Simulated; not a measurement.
## Structure optimisation: rhodium, dhcp

Theory: DFT, BLYP, plane waves (420 eV) with PAW, scalar-relativistic. The PAW files were generated under PBE, with cores re-solved for the functional.

k-point mesh 13×13×4, Fermi-Dirac smearing 0.1 eV, no spin polarisation. Cell and atoms relax.

Starting structure:

```yaml
crystal:
  lattice:
    - [2.68919, 0.00000, 0.00000]
    - [-1.34460, 2.32891, 0.00000]
    - [0.00000, 0.00000, 8.78291]
  atoms:
    - { symbol: Rh, position: [0.00000, 0.00000, 0.00000] }
    - { symbol: Rh, position: [0.00000, 0.00000, 0.50000] }
    - { symbol: Rh, position: [0.33333, 0.66667, 0.25000] }
    - { symbol: Rh, position: [0.66667, 0.33333, 0.75000] }
```

Question: What cell does the relaxation end in?

Answer: P6_3/mmc with a = 2.762 Å, c = 9.007 Å (c/a = 3.261); 14.88 Å³ per atom against 13.75 at the start (8.2 %).

Question: How much energy does the relaxation gain?

Answer: 66.1 meV per atom.

Path of the relaxation (the plane waves are chosen anew near the end, which can shift the energy a little):

| step | E − E(final) (meV/atom) | V (Å³/atom) | P (GPa) | max force (eV/Å) |
| --- | --- | --- | --- | --- |
| 0 | 66.11 | 13.752 | 20.43 | 0.000 |
| 1 | 34.94 | 15.793 | -10.99 | 0.000 |
| 2 | 1.81 | 15.014 | -1.98 | 0.000 |
| 3 | 0.84 | 14.876 | -0.06 | 0.000 |
| 4 | 0.84 | 14.872 | 0.00 | 0.000 |
| 5 | 0.00 | 14.872 | 0.07 | 0.000 |
| 6 | 0.00 | 14.877 | 0.00 | 0.000 |
| 7 | 0.00 | 14.877 | 0.00 | 0.000 |

Timing: the BLYP relaxation behind this (4 atoms in its input) took 22 s of wall time on 2 threads of Arm Neoverse V1. The host was shared, and the program was a development build.
